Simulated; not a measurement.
# Kick test of a cell of Sn3SeS2

It was reached by relaxing an invented guess, and it needn't be the stable form of this composition.

Theory: DFT PBE, scalar-relativistic, plane waves, PAW. Settings: cutoff 420 eV, Γ-centred mesh 6×8×4 on the computed 12-atom cell, Gaussian smearing of 0.02 eV; no spin polarisation.

The cell below (12 atoms, space group P2_1/m (No. 11)) is relaxed within its symmetry.

```
Sn Se S
1.0
     6.31107    0.00000    0.00272
     0.00000    4.17632    0.00000
    -2.21961    0.00000   11.85472
Sn Se S
6 2 4
Cartesian
  1.2267 1.0441 8.4409
  -0.0286 1.0441 4.5463
  4.8504 1.0441 0.4218
  4.1201 3.1322 7.3111
  2.8647 3.1322 3.4165
  -0.7589 3.1322 11.4357
  -1.3595 1.0441 9.3269
  5.4509 3.1322 2.5305
  3.7859 1.0441 5.2813
  2.4359 1.0441 1.3915
  0.3056 3.1322 6.5762
  1.6555 3.1322 10.4659
```

For the test it was strained at random (σ = 1.5 % a component), the atoms were moved at random (σ = 0.05 Å), and all was relaxed again on a coarse 4×2×1 mesh (in the run’s order of axes) with 0.10 eV smearing, with no symmetry imposed.

Weakly bound directions are ill-defined at this level, which has no dispersion term.

Question: Does it come back?

Answer: It doesn't return. The energy falls by 13 meV/atom on that mesh, the volume changes by 4.7 %, and the end has space group P2_1 (No. 4) at a loose tolerance. Relaxed again on a 6×6×4 mesh with 0.02 eV smearing, the new structure lies 9 meV/atom below the first (mesh in the axes of the run's cell; the cell below is made exact in the group named). Space group P2_1 (No. 4), monoclinic, a = 6.257 Å, b = 4.390 Å, c = 11.885 Å, β = 100.7°. Sn on its first site is surrounded by 2 S at 2.70–2.71 Å, 1 Se at 2.76 Å and 2 S at 3.37–3.38 Å; around Sn on its second site lie 2 S at 2.62–2.72 Å, 1 Se at 2.83 Å, 1 S at 3.27 Å and 1 Se at 3.32 Å; Se is surrounded by 3 Sn at 2.76–2.85 Å; around S on its first site lie 3 Sn at 2.62–2.72 Å; 2 more sites not described.

```cif
data_structure
_symmetry_space_group_name_H-M 'P2_1'
_symmetry_Int_Tables_number 4
_cell_length_a 6.2570
_cell_length_b 4.3896
_cell_length_c 11.8852
_cell_angle_alpha 90.000
_cell_angle_beta 100.659
_cell_angle_gamma 90.000
_cell_volume 320.80
loop_
_atom_site_label
_atom_site_type_symbol
_atom_site_symmetry_multiplicity
_atom_site_Wyckoff_symbol
_atom_site_fract_x
_atom_site_fract_y
_atom_site_fract_z
_atom_site_occupancy
Sn1 Sn 2 a 0.45455 0.19100 0.70931 1
Sn2 Sn 2 a 0.13218 0.21173 0.38145 1
Sn3 Sn 2 a 0.78466 0.21366 0.03554 1
Se1 Se 2 a 0.06968 0.28994 0.78536 1
S1 S 2 a 0.75898 0.29682 0.44748 1
S2 S 2 a 0.42504 0.29710 0.11584 1
```

Wall time of the runs with 12 atoms in the input, where recorded: PBE single point, 5.8 s; PBE cell relaxation (3 runs), 94 s to 5.3 min each. They ran on 4 threads of Intel Xeon at 2.5 GHz (Skylake/Cascade Lake). Launch command: `dft run input.yaml --threads 4 --pin off --max-ram 8192MiB --backend cpu --events-out ev --progress --plain --runs-dir out`. The times give a sense of scale, and aren't a controlled comparison. The hosts were shared, so the times are rough. The program was a development build.
